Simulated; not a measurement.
**Structures of TaH3: which is lowest?**

Plane-wave DFT with scalar-relativistic PAW potentials, cutoff 420 eV, Γ-centred meshes chosen by cell and gap, Gaussian smearing with energies taken to zero width. Every cell was relaxed (cell and atoms) in a run of its own, within the symmetry of its start. Functional: PBE.

Relaxed structures (starts from databases or built by putting these elements on another compound's sites):
A. P6_3/mmc, 8 atoms in the computed cell, a = 4.727 Å, c = 2.925 Å; sites (symmetry × multiplicity) Ta -6m2 × 2, H mm2 × 6; start: built
B. C2, 8 atoms in the computed cell, a = 8.470 Å, b = 4.865 Å, c = 3.091 Å, β = 95.3°; sites (symmetry × multiplicity) Ta 1 × 4, H 1 × 4 + 1 × 4 + 1 × 4; start: built

Problem. Rank them by energy. Could pressure change the order?

Solution.
| structure | group | E − E(lowest) (meV/atom) | V (Å³/atom) | gap on mesh (eV) |
| --- | --- | --- | --- | --- |
| B | C2 | 0.0 | 7.93 | 0.00 |
| A | P6_3/mmc | 73 | 7.07 | 0.00 |

B is lowest, 73 meV/atom under A. A is denser by 0.85 Å³/atom, so pressure favours it: ΔE/ΔV, with ΔE in eV and 1 eV/Å³ = 160.2 GPa, gives about 14 GPa for equal enthalpy if both cells were rigid, a rough figure since the two compress differently. Other structures may lie lower than all of these, and vibrations aren't counted.

Spin-orbit coupling is left out, which matters for the bands of heavy elements.

Timing: of two timed runs behind this (PBE cell relaxation; inputs of 8 atoms), the shorter took 86 s of wall time and the longer 4.2 min, on one thread of Arm Neoverse V2. Launch command: `dft run input.yaml --threads 1 --pin off --max-ram 2560MiB --backend cpu --events-out ev --progress --plain --runs-dir out`. The hosts were shared, and the program was a development build.
